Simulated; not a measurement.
Relaxing osmium (dhcp)

Computed with DFT, BLYP, plane waves (420 eV) with PAW, scalar-relativistic. (PAW data from PBE, frozen cores regenerated.)

k-point mesh 13×13×4, Fermi-Dirac smearing 0.1 eV, no spin polarisation. Cell and atoms relax.

Starting structure:

```
Os
1.0
     2.70474    0.00000    0.00000
    -1.35237    2.34237    0.00000
     0.00000    0.00000    8.83367
Os
4
Direct
  0.00000 0.00000 0.00000
  0.00000 0.00000 0.50000
  0.33333 0.66667 0.25000
  0.66667 0.33333 0.75000
```

**Question.** What cell does the relaxation end in?

**Answer.** P6_3/mmc with a = 2.784 Å, c = 8.924 Å (c/a = 3.206); 14.97 Å³ per atom against 13.99 at the start (7.0 %).

**Question.** How much energy does the relaxation gain?

**Answer.** 82.5 meV per atom.

Cost: the BLYP relaxation behind this (4 atoms in its input) took 11 s of wall time on 2 threads of Arm Neoverse V2. The host was shared, so the time is rough. The program was a development build.
